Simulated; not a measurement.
In4BiN3 as one 8-atom ordering on the zincblende lattice: a single-point calculation (HSE06). The cell was relaxed beforehand with r2SCAN.

```yaml
crystal:
  lattice:
    - [5.4318147337, 0.0, 0.0]
    - [0.0, 5.4318147337, 0.0]
    - [0.0, 0.0, 5.4318147337]
  atoms:
    - { symbol: "N", position: [0.5, 0.0, 0.0] }
    - { symbol: In, position: [0.2148573603, 0.7851426397, 0.7851426397] }
    - { symbol: "N", position: [0.0, 0.5, 0.0] }
    - { symbol: In, position: [0.7851426397, 0.2148573603, 0.7851426397] }
    - { symbol: "N", position: [0.0, 0.0, 0.5] }
    - { symbol: In, position: [0.7851426397, 0.7851426397, 0.2148573603] }
    - { symbol: Bi, position: [0.5, 0.5, 0.5] }
    - { symbol: In, position: [0.2148573603, 0.2148573603, 0.2148573603] }
kpoints:
  mp_grid: { grid: [4, 4, 4] }
  band_path:
    path:
      - [0.0, 0.0, 0.0]
      - [0.0, 0.5, 0.0]
      - [0.5, 0.5, 0.0]
      - [0.5, 0.5, 0.5]
      - [0.0, 0.25, 0.0]
    npoints: 1
hamiltonian:
  xc: hse06
scf:
  occupations: { method: fermi_dirac, width: 0.02 }
  n_extra_bands: 6
output:
  forces: true
  stress: true
  eigenvalues: true
```

The output follows, shortened, with numbered blanks.
```
Functional definition: HSE06
Crystal: 8 atoms, lattice volume = 160.264 Å³
Basis set: ecut = 420 eV, 3119 PW (Γ)
Bands: 47, of which v1, the nominal top of the filled ones, is band 41 counted from 1 (40 counted from 0)
[1]
Exchange kernel: α = 0.2500, screened, ω = 0.2079 Å⁻¹, Wigner–Seitz truncation, v(0) = 1046.3250 eV·Å³, q-mesh 4×4×4
hybrid outer 1: dexx = +4.352e-2 eV, tail = 9.28e-5 eV
hybrid outer 2: dexx = +3.348e-6 eV, tail = 2.49e-8 eV, Δε = 2.35e-3 eV, ΔF = 9.71e-4 eV/Å
NSCF: frozen V_eff on 5 k-points
hybrid SCF converged: 2 outer / 14 inner (+9 warm-up)
Free energy (F): -35954.862286 eV
Internal energy: -35954.858697 eV  (E = F + TS)
E sigma→0 (E₀):  -35954.860492 eV
Entropy (-TS):   -0.003589 eV (-0.449 meV/atom)
[2]
--- Forces (eV/Å), atoms counted from 1 ---
  atom   1  N       0.00000      0.00000      0.00000
  atom   2  In      0.16558    -0.16558    -0.16558
  atom   3  N       0.00000      0.00000      0.00000
  atom   4  In    -0.16558      0.16558    -0.16558
  atom   5  N       0.00000      0.00000      0.00000
  atom   6  In    -0.16558    -0.16558      0.16558
  atom   7  Bi      0.00000      0.00000      0.00000
  atom   8  In      0.16558      0.16558      0.16558
--- Stress (GPa, compression-positive) ---
       -0.757239       0.000000       0.000000
        0.000000      -0.757239       0.000000
        0.000000       0.000000      -0.757239
  P = ⅓ Tr σ = -0.7572 GPa (-7.572 kbar)
--- Band table (eV; the first three rows and the last of 10) ---
[3]
```

The rows of the band table are 0: (0, 0, 0) = Γ, 1: (0, 0, 1/4), 2: (0, 0, -1/2) = X, 9: (-1/2, -1/2, -1/2) = R.

Task: Fill in the blanks. They hold the Fermi energy and the band table, the symmetry found.

Result:
```
[1]
Symmetry: 24 space group operations
Space group: P-43m (ITA 215)
[2]
Fermi energy:    8.799310 eV
[3]
  k-point 0: bands = […, 6.0875, 6.0875, 6.0875, 6.5883, 8.9617, 8.9617, 8.9617, 11.6787, 11.8978, 11.8978, …]
  k-point 1: bands = […, 5.7119, 6.2624, 6.2624, 6.9738, 8.6075, 8.6075, 8.8043, 12.0147, 12.6349, 13.0455, …]
  k-point 2: bands = […, 5.5512, 5.9048, 6.5262, 6.5262, 8.2042, 8.2042, 9.7257, 11.9371, 13.8083, 13.9463, …]
  k-point 9: bands = […, 7.1220, 7.1220, 7.1220, 8.7723, 8.7723, 8.7723, 10.2963, 10.2963, 10.2963, 12.6874, …]
```
Only the leading digits can be foreseen; the rest is this run's record.

HSE06 gives no gap: the lowest nominally empty band dips 0.16 eV below the top of the last filled one (its bottom at Γ–X (0.50 of the way from Γ), the top at Γ), so the cell is a metal or semimetal at this level. (A hybrid can keep a metallic filling that it started from; no other start was tried.) The mean pressure at these positions is -0.8 GPa, compression counted positive. (The program warns that its thresholds are loose for a hybrid's stress.) The largest force is 0.29 eV/Å.

It took 55 s on 1 × NVIDIA H100 80GB HBM3 with 2 threads of AMD EPYC 7R13 Processor (Zen 3), on a shared host, load about 1.2 per core; peak host memory 3.7 GiB.

Simulation only: spin-unpolarised, and no claim that this is the phase found in nature.

Spin-orbit coupling is left out, which matters wherever the heavy atoms make up the band edges.

Where bands overlap, v1 and c1 are numbered by the electron count and aren't everywhere filled or empty.

The meshes of the hybrids are coarse, so their gaps aren't converged to the digits shown.
